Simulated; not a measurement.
**⁴¹K NMR of the central transition in K2CO3**

Cell: a structure deposited in the COD, its atoms then relaxed with PBE in this cell.

```cif
data_K2CO3
_symmetry_space_group_name_H-M 'C2/c'
_symmetry_Int_Tables_number 15
_cell_length_a 5.6750
_cell_length_b 9.9200
_cell_length_c 7.0180
_cell_angle_alpha 90.000
_cell_angle_beta 96.800
_cell_angle_gamma 90.000
loop_
_atom_site_label
_atom_site_type_symbol
_atom_site_symmetry_multiplicity
_atom_site_Wyckoff_symbol
_atom_site_fract_x
_atom_site_fract_y
_atom_site_fract_z
K1 K 4 e 0.5000 0.8346 0.7500
K3 K 4 a 0.0000 0.0000 0.0000
C C 4 e 0.5000 0.8329 0.2500
O7 O 4 e 0.5000 0.7019 0.2500
O9 O 8 f 0.6830 0.8982 0.2027
```

One atom of each set is listed; the run and its k-mesh use a cell of 12 atoms with edges of 5.71, 5.71, 7.02 Å.

Computed with an electronic-structure code: DFT, r2SCAN, plane waves and PAW, scalar-relativistic, 500 eV cutoff, Γ-centred 5×5×4 k-points, Fermi–Dirac smearing 0.02 eV.

⁴¹K has I = 3/2 and Q = 73.40 mb (Pyykkö 2018); at 14.1 T its Larmor frequency is ν₀ = 15.4 MHz. Only the quadrupole interaction is simulated: positions count from each site's isotropic chemical shift, and shift anisotropy, dipolar and J coupling are left out.

(1) Give C_Q, η, the quadrupolar product P_Q = |C_Q|(1 + η²/3)^½, the second-order isotropic shift and the breadth of the pattern (static powder) for each K site.

Results:

(1) 

```json
{"site": "K1", "first shell": "8 O at 2.86–3.28 Å; also 5 C at 3.29–3.51 Å, 2 K at 3.56 Å, 2 O at 3.75 Å", "C_Q (MHz)": "6.57", "η": "0.08", "P_Q (MHz)": "6.58", "δ_QIS (ppm)": "-4568", "breadth (kHz)": "391"}
{"site": "K3", "first shell": "6 O at 2.62–2.78 Å", "C_Q (MHz)": "2.67", "η": "0.55", "P_Q (MHz)": "2.81", "δ_QIS (ppm)": "-830", "breadth (kHz)": "90.6"}
```

δ_QIS = −(ν_Q²/30ν₀²)[I(I+1) − 3/4](1 + η²/3) × 10⁶ ppm with ν_Q = 3|C_Q|/[2I(2I−1)]; it falls as 1/B₀² in ppm, and the breadth as 1/B₀ in kHz.

With ν_Q/ν₀ up to 0.21, terms beyond second order are no longer negligible.

The largest force is 0.5 eV/Å, so the atoms aren't at the calculated equilibrium and relaxing them would move these values. The database entry as given showed forces above 3 eV/Å or a pressure above 30 GPa, though relaxing it moves no atom far.

Run time: the run behind this (12 atoms in its input) took 55 s of wall time on one thread of Arm Neoverse V2. Command: `dft run input.yaml --threads 1 --pin off --max-ram 3072MiB --backend cpu --events-out ev --progress --plain --runs-dir out`. The host was shared with other jobs. The program was a development build.
